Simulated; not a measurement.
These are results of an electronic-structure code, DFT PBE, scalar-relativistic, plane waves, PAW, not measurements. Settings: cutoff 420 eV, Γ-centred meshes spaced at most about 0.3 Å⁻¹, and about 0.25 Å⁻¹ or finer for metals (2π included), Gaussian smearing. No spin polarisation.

These are static total energies at zero pressure.

Question: Which of these relaxed structures of GaTe3S is the lowest in energy?
A.

```cif
data_structure
_symmetry_space_group_name_H-M 'P4mm'
_symmetry_Int_Tables_number 99
_cell_length_a 4.9746
_cell_length_b 4.9746
_cell_length_c 7.4741
_cell_angle_alpha 90.000
_cell_angle_beta 90.000
_cell_angle_gamma 90.000
_cell_volume 184.96
loop_
_atom_site_label
_atom_site_type_symbol
_atom_site_symmetry_multiplicity
_atom_site_Wyckoff_symbol
_atom_site_fract_x
_atom_site_fract_y
_atom_site_fract_z
_atom_site_occupancy
Ga1 Ga 1 a 0.00000 0.00000 0.32942 1
Te1 Te 2 c 0.50000 0.00000 0.10264 1
Te2 Te 1 b 0.50000 0.50000 0.84848 1
S1 S 1 b 0.50000 0.50000 0.30643 1
```

B.

```cif
data_structure
_symmetry_space_group_name_H-M 'Pmmm'
_symmetry_Int_Tables_number 47
_cell_length_a 3.7475
_cell_length_b 4.5869
_cell_length_c 7.7137
_cell_angle_alpha 90.000
_cell_angle_beta 90.000
_cell_angle_gamma 90.000
_cell_volume 132.60
loop_
_atom_site_label
_atom_site_type_symbol
_atom_site_symmetry_multiplicity
_atom_site_Wyckoff_symbol
_atom_site_fract_x
_atom_site_fract_y
_atom_site_fract_z
_atom_site_occupancy
Ga1 Ga 1 h 0.50000 0.50000 0.50000 1
Te1 Te 1 b 0.50000 0.00000 0.00000 1
Te2 Te 2 r 0.00000 0.50000 0.79169 1
S1 S 1 d 0.50000 0.00000 0.50000 1
```

C.

```cif
data_structure
_symmetry_space_group_name_H-M 'Pm-3m'
_symmetry_Int_Tables_number 221
_cell_length_a 5.3239
_cell_length_b 5.3239
_cell_length_c 5.3239
_cell_angle_alpha 90.000
_cell_angle_beta 90.000
_cell_angle_gamma 90.000
_cell_volume 150.90
loop_
_atom_site_label
_atom_site_type_symbol
_atom_site_symmetry_multiplicity
_atom_site_Wyckoff_symbol
_atom_site_fract_x
_atom_site_fract_y
_atom_site_fract_z
_atom_site_occupancy
Ga1 Ga 1 a 0.00000 0.00000 0.00000 1
Te1 Te 3 d 0.50000 0.00000 0.00000 1
S1 S 1 b 0.50000 0.50000 0.50000 1
```

D.

```cif
data_structure
_symmetry_space_group_name_H-M 'Pm-3m'
_symmetry_Int_Tables_number 221
_cell_length_a 5.3363
_cell_length_b 5.3363
_cell_length_c 5.3363
_cell_angle_alpha 90.000
_cell_angle_beta 90.000
_cell_angle_gamma 90.000
_cell_volume 151.95
loop_
_atom_site_label
_atom_site_type_symbol
_atom_site_symmetry_multiplicity
_atom_site_Wyckoff_symbol
_atom_site_fract_x
_atom_site_fract_y
_atom_site_fract_z
_atom_site_occupancy
Ga1 Ga 1 a 0.00000 0.00000 0.00000 1
Te1 Te 3 c 0.00000 0.50000 0.50000 1
S1 S 1 b 0.50000 0.50000 0.50000 1
```

E.

```cif
data_structure
_symmetry_space_group_name_H-M 'P4mm'
_symmetry_Int_Tables_number 99
_cell_length_a 5.3371
_cell_length_b 5.3371
_cell_length_c 6.0116
_cell_angle_alpha 90.000
_cell_angle_beta 90.000
_cell_angle_gamma 90.000
_cell_volume 171.24
loop_
_atom_site_label
_atom_site_type_symbol
_atom_site_symmetry_multiplicity
_atom_site_Wyckoff_symbol
_atom_site_fract_x
_atom_site_fract_y
_atom_site_fract_z
_atom_site_occupancy
Ga1 Ga 1 a 0.00000 0.00000 0.95357 1
Te1 Te 2 c 0.50000 0.00000 0.75538 1
Te2 Te 1 a 0.00000 0.00000 0.38939 1
S1 S 1 b 0.50000 0.50000 0.83627 1
```

Answer: E. The next of these, B, lies 79 meV/atom higher. Forms: E P4mm; B Pmmm; A P4mm; D antiperovskite type, Pm-3m; C Pm-3m. Counting Ga or Te atoms around S (for each partner element, those within 1.25 times its shortest distance or 1.15 times the sum of covalent radii, where it is the nearest in units of that sum or under 1.3; a plus sign parts groups by distance over the sum of covalent radii; the shortest distance is added where it exceeds 1.18 times the sum of covalent radii): E has S 4; B has S 2; A has S 4+1 from 2.9 Å; D has S 6; C has S 12 from 3.8 Å. All come from invented guesses. Even the lowest of the cells shown lies +0.14 eV/atom against the elements.

Weakly bound directions are ill-defined at this level, which has no dispersion term (P4mm at 37.0 Å³/atom), and this can change margins and order among such cells. These runs have no spin–orbit coupling, which can matter for Te. In P4mm at 34.2 Å³/atom, Pmmm, P4mm at 37.0 Å³/atom, Pm-3m at 30.4 Å³/atom, Pm-3m at 30.2 Å³/atom an odd number of electrons in the primitive cell allows no gap without spin; a larger cell or a magnetic state could open one. Cells relaxed within their symmetry can be saddle points. Some candidate types were left out of the draw beforehand, so a known form may be missing.
